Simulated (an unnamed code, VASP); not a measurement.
# Two plane-wave programs on CuO

```
Cu O
1.0
     3.19653    0.00000    0.00000
     0.00000    3.19653    0.00000
     0.00000    0.00000    4.68032
Cu O
2 2
Direct
  0.00000 0.00000 0.00000
  0.50000 0.50000 0.00000
  0.50000 0.00000 0.26700
  0.00000 0.50000 0.73300
```

The cell was built by a generator and needn't be a form met in nature.

Alike in both runs: task single point; functional PBE; k mesh 8 × 8 × 6; occupations fermi-dirac, width 0.05 eV; no spin polarisation.

```csv
,VASP,unnamed code
version,VASP 6.6.1,unnamed code
potentials or method,"VASP PAW PBE potentials, release 64 (Cu, O)",unnamed-code PAW
plane-wave cutoff (eV),520,420
valence electrons in the cell,34,50
```

VASP gave:

```
gap on the k mesh at the Fermi level (eV)       : none
pressure (GPa)                                  : 13.9
largest component of the traceless stress (GPa) : 23.70
rms of the force components (eV/Å)              : 0.430
```

Q: Estimate the unnamed code's values.

A: gap on the k mesh at the Fermi level (eV): none; pressure (GPa): 13.3; largest component of the traceless stress (GPa): 23.54; rms of the force components (eV/Å): 0.462.

Atom by atom the forces differ by 0.032 eV/Å (rms over components). A gap of «none» marks a metal or a gap that the smearing closes. With one functional, cell and mesh, what is left measures potentials, basis and numerics. The two sets of potentials don't hold the same shells in valence.

Caveats: the run has no spin polarisation; semilocal functionals often make such compounds metallic where correlation or magnetic order opens a gap, which also shifts bond lengths; forces of over 1 eV/Å show positions far from the minimum, so gaps and moduli don't describe the material at rest; the pressure holds a Pulay correction of +0.6 GPa for the finite cutoff (unnamed code).

Run times:

|  | VASP | unnamed code |
| --- | --- | --- |
| wall time | not given | 6.4 s |
| run on | 1 core | 2 threads |
| processor | Intel Xeon 6975P-C (Granite Rapids) | AMD EPYC (Zen 3) |
| launch command | `mpirun -np 1 vasp_std > vasp.out` | `dft run input.yaml --threads 2 --pin off --max-ram 5632MiB --backend cpu --events-out ev --progress --plain --runs-dir out` |

Each time is that of a single run on a shared host, so it is rough. A run may also have computed things that aren't shown. The unnamed code was a development build.
